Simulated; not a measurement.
Method: DFT PBE, scalar-relativistic, plane waves, PAW. All cells share a 420 eV cutoff and Γ-centred k meshes spaced about 0.3 Å⁻¹ or finer (0.25 for metals, 2π included). No spin polarisation.

All energies are static (0 K, no zero-point motion).

Two relaxed structures of GeW:

A.

```
CELL_PARAMETERS angstrom
3.26633 0.00000 0.00000
0.00000 3.26633 0.00000
0.00000 0.00000 5.83000
ATOMIC_POSITIONS crystal
Ge 0.50000 0.00000 0.36273
Ge 0.00000 0.50000 0.63727
W 0.50000 0.00000 0.85904
W 0.00000 0.50000 0.14096
```

B.

```
CELL_PARAMETERS angstrom
3.24194 0.00000 0.00000
0.00000 3.24194 0.00000
0.00000 0.00000 12.92781
ATOMIC_POSITIONS crystal
Ge 0.50000 0.00000 0.71292
Ge 0.00000 0.50000 0.57599
Ge 0.00000 0.50000 0.28708
Ge 0.50000 0.00000 0.42401
W 0.50000 0.00000 0.93890
W 0.00000 0.50000 0.06110
W 0.00000 0.50000 0.82096
W 0.50000 0.00000 0.17904
```

Problem. Which form is favoured at zero pressure, and by what margin per atom?

Solution. A is lower, by 141 meV/atom. A has Ge and W ordered on bcc sites, space group P4/nmm (No. 129), 15.5 Å³/atom and no gap on its mesh; B has space group P4/nmm (No. 129), 17.0 Å³/atom and no gap. Counting Ge atoms around W (those within 1.25 times the shortest such distance or 1.15 times the sum of covalent radii, 1.27 where that leaves under three; a plus sign parts nearer from farther groups; a slash parts the counts of unlike sites), A has W 4+2 and B has W 1/4+1. The denser one is the lower, and pressure would at first widen the difference. Even the lower one lies +0.07 eV/atom against the reference forms of the elements (uncorrected), so neither is stable at this level. Both come from trial cells of a structure search.

These runs have no spin–orbit coupling, which can matter for W. With atoms moved at random, A came back. B had no clear such test and can be a saddle point.

Wall time of the runs, where recorded: PBE cell relaxation (2 runs, 4 to 8 atoms), 40 s to 2.2 min each on one thread; PBE phonon run, 93 s on 3 threads. They ran on Intel Xeon Gold 6455B (Sapphire Rapids). Launch command of the longest: `dft run input.yaml --threads 1 --pin off --max-ram 2560MiB --backend cpu --events-out ev --progress --plain --runs-dir out`. Each time covers all that its run computed. The hosts were shared, so the times are rough. The program was a development build.
